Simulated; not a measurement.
## Zn started on an O site in wurtzite ZnO, 96 atoms, charge +2

These are results of an electronic-structure code, DFT, PBEsol, PAW, plane waves, not measurements.

Command:

```sh
dft run in.yaml --threads 8 --pin off --max-ram 118750MiB --runs-dir r --events-out ev --progress --plain --backend cuda --devices 0, --max-vram 170GiB
```

The input less its lattice and atoms:

```yaml
crystal:
  symmetry: { detect: false }
kpoints:
  mp_grid: { grid: [1, 1, 1], shift: [0.25, 0.25, 0.25] }
hamiltonian:
  xc: pbesol
total_charge: 2
scf:
  occupations: { method: fermi_dirac, width: 0.01 }
relax:
  f_tol: 0.03
  max_steps: 80
  escape_saddle: false
  adjacent_minimum: "off"
output:
  forces: true
  eigenvalues: true
  populations: true
  charged_corrections: { epsilon: 8.3 }
```

Start:

```
Zn O
1.0
     9.68977    0.00000    0.00000
     0.00000   11.18878    0.00000
     0.00000    0.00000   10.42904
Zn O
49 47
Direct
  0.16679 0.08327 0.24803
  0.16599 0.08150 0.74933
  0.00164 0.33465 0.24714
  0.99963 0.33461 0.75070
  0.49871 0.08407 0.24666
  0.49760 0.08409 0.74768
  0.33564 0.33435 0.24924
  0.33687 0.33487 0.75091
  0.16774 0.58258 0.24810
  0.16535 0.58085 0.74893
  0.99960 0.83439 0.24845
  0.00163 0.83382 0.75384
  0.83405 0.08285 0.24736
  0.83232 0.08219 0.74789
  0.66509 0.33292 0.25243
  0.66886 0.33312 0.75109
  0.50031 0.58049 0.24946
  0.50105 0.58461 0.74686
  0.33120 0.83243 0.25114
  0.33532 0.83619 0.75032
  0.83191 0.58235 0.25041
  0.83185 0.57883 0.74877
  0.66904 0.83301 0.25087
  0.66335 0.83757 0.74853
  0.49890 0.58431 0.44050
  0.00014 0.16766 0.49745
  0.00145 0.17219 0.99966
  0.33158 0.16677 0.50509
  0.33554 0.16697 0.00171
  0.16626 0.41524 0.50132
  0.16530 0.41834 0.00003
  0.00123 0.66482 0.50052
  0.00156 0.66526 0.00048
  0.66583 0.16990 0.49988
  0.66763 0.16392 0.99772
  0.49810 0.41627 0.49943
  0.49818 0.41614 0.00149
  0.33553 0.66737 0.50027
  0.32933 0.66753 0.00002
  0.16638 0.91745 0.50080
  0.16984 0.91516 0.00258
  0.83200 0.41671 0.49605
  0.83223 0.41742 0.99958
  0.66776 0.66635 0.49884
  0.66099 0.66873 0.99765
  0.50104 0.91487 0.50357
  0.49979 0.91558 0.00097
  0.83584 0.91621 0.49784
  0.83611 0.91762 0.99935
  0.00128 0.16717 0.19071
  0.99910 0.16502 0.68934
  0.33570 0.16581 0.18864
  0.33154 0.16617 0.68964
  0.16764 0.41647 0.18829
  0.16216 0.41563 0.69030
  0.00119 0.66399 0.18840
  0.99933 0.66685 0.68759
  0.66638 0.16937 0.19006
  0.66845 0.16656 0.68685
  0.50133 0.41623 0.19013
  0.49901 0.41656 0.68928
  0.33262 0.66494 0.18822
  0.33282 0.66595 0.68540
  0.16728 0.91530 0.19040
  0.16416 0.92010 0.69138
  0.83249 0.41536 0.18873
  0.83150 0.41599 0.68762
  0.66728 0.66944 0.18846
  0.67165 0.66629 0.68782
  0.49689 0.91378 0.18807
  0.49670 0.91961 0.68663
  0.83683 0.91632 0.18961
  0.83285 0.91548 0.68890
  0.16523 0.08259 0.44089
  0.16403 0.08748 0.93964
  0.99872 0.33312 0.43934
  0.99764 0.33510 0.94011
  0.50268 0.08262 0.44209
  0.50107 0.08191 0.93695
  0.33220 0.33111 0.43784
  0.33156 0.33025 0.94045
  0.16680 0.58485 0.43872
  0.16727 0.58466 0.94207
  0.99952 0.83271 0.43588
  0.00168 0.83336 0.93653
  0.83350 0.08527 0.44026
  0.83130 0.08418 0.93855
  0.66595 0.33719 0.43806
  0.66607 0.33196 0.93840
  0.49816 0.58385 0.93760
  0.33432 0.83499 0.44191
  0.33568 0.83096 0.93882
  0.83564 0.58156 0.43566
  0.83224 0.58421 0.93729
  0.66504 0.83391 0.44138
  0.66908 0.83438 0.93617
```

Steps:

```tsv
step	energy less the first (eV)	largest force component (eV/Å)
start	0.000	6.419
1	-3.823	2.730
2	-5.480	0.825
3	-5.724	0.219
4	-5.785	0.111
5	-5.822	0.050
6	-5.847	0.087
7	-5.867	0.175
8	-5.929	0.229
9	-5.948	0.345
10	-5.971	0.124
11	-5.980	0.030
```

End:

```xyz
96
Lattice="9.6898 0.0000 0.0000 0.0000 11.1888 0.0000 0.0000 0.0000 10.4290" Properties=species:S:1:pos:R:3 pbc="T T T"
Zn    1.5965    0.9485    2.6014
Zn    1.6069    0.9254    7.8156
Zn    0.0000    3.7398    2.6353
Zn    9.6893    3.7229    7.8394
Zn    4.8434    0.9284    2.6231
Zn    4.8445    0.9407    7.8369
Zn    3.1964    3.7199    2.6279
Zn    3.1286    3.6853    7.9620
Zn    1.6078    6.5515    2.6250
Zn    1.5918    6.5248    7.7703
Zn    9.6888    9.3425    2.5731
Zn    9.6897    9.3293    7.8045
Zn    8.0921    0.9487    2.6018
Zn    8.0819    0.9284    7.8156
Zn    6.4936    3.7180    2.6234
Zn    6.5573    3.6865    7.9621
Zn    4.8390    6.7849    1.6655
Zn    4.8455    6.5438    7.8983
Zn    3.2114    9.3746    2.6045
Zn    3.2310    9.3616    7.7626
Zn    8.0811    6.5506    2.6233
Zn    8.1008    6.5250    7.7766
Zn    6.4763    9.3735    2.6053
Zn    6.4607    9.3654    7.7684
Zn    4.8677    5.8647    3.9509
Zn    0.0007    1.8618    5.2280
Zn    9.6882    1.8837    0.0015
Zn    3.1898    1.7867    5.2288
Zn    3.2191    1.8326    0.0418
Zn    1.6105    4.6586    5.2394
Zn    1.5751    4.6868    0.0528
Zn    9.6874    7.4556    5.1787
Zn    9.6891    7.4805    0.0032
Zn    6.4924    1.7953    5.2269
Zn    6.4670    1.8321    0.0410
Zn    4.8361    4.1056    5.6700
Zn    4.8426    4.6200   10.3653
Zn    3.2921    7.4476    5.2334
Zn    3.0579    7.5761   10.2701
Zn    1.6013   10.2273    5.1912
Zn    1.5925   10.2950   10.4130
Zn    8.0768    4.6567    5.2421
Zn    8.1114    4.6865    0.0522
Zn    6.4120    7.4615    5.2452
Zn    6.6237    7.5747   10.2757
Zn    4.8438   10.2539    5.1955
Zn    4.8419   10.2829   10.4220
Zn    8.0883   10.2375    5.1921
Zn    8.0943   10.2948   10.4141
O     9.6894    1.8975    1.9750
O     0.0003    1.8711    7.1938
O     3.2387    1.8849    2.0136
O     3.2329    1.8856    7.1990
O     1.6196    4.6859    2.0232
O     1.6187    4.6510    7.2046
O     9.6888    7.4647    1.9745
O     0.0006    7.4702    7.1459
O     6.4496    1.8832    2.0132
O     6.4552    1.8872    7.1973
O     4.8463    4.8305    2.2096
O     4.8434    4.6192    7.4758
O     3.1238    7.5464    1.8605
O     3.2596    7.4475    7.2028
O     1.6078   10.2876    1.9552
O     1.6073   10.2624    7.1589
O     8.0707    4.6847    2.0227
O     8.0692    4.6514    7.2069
O     6.5579    7.5416    1.8683
O     6.4341    7.4509    7.2125
O     4.8440   10.2613    1.9690
O     4.8454   10.2840    7.1605
O     8.0801   10.2873    1.9563
O     8.0835   10.2651    7.1603
O     1.5971    0.9109    4.5741
O     1.6094    0.9624    9.7877
O     9.6879    3.7373    4.6064
O     9.6880    3.7468    9.8114
O     4.8430    0.9372    4.5954
O     4.8427    0.9629    9.8078
O     3.2616    3.7270    4.6311
O     3.2061    3.7355    9.9214
O     1.6677    6.5291    4.6009
O     1.5672    6.5049    9.7441
O     9.6875    9.3046    4.5448
O     9.6881    9.3297    9.7796
O     8.0874    0.9214    4.5747
O     8.0765    0.9625    9.7878
O     6.4167    3.7400    4.6290
O     6.4793    3.7358    9.9222
O     4.8416    6.5721    9.9668
O     3.2403    9.2841    4.5765
O     3.2229    9.4045    9.7361
O     8.0217    6.5249    4.5994
O     8.1177    6.5072    9.7506
O     6.4508    9.2929    4.5773
O     6.4628    9.4040    9.7417
```

Self-consistency was reached.

Time: 12 s of wall time on one NVIDIA GB200 with 8 processor threads, on a host shared with other runs; peak host memory 2 GiB.

Problem. How much energy did the relaxation gain, and which atom moved most?

Solution. 5.98 eV in 11 steps, from a start with small random displacements; atom 17 (Zn) moved 0.98 Å, the median atom 0.06 Å (drift of the whole cell removed).

The one k point has no symmetry partners, which can distort the end along one axis.
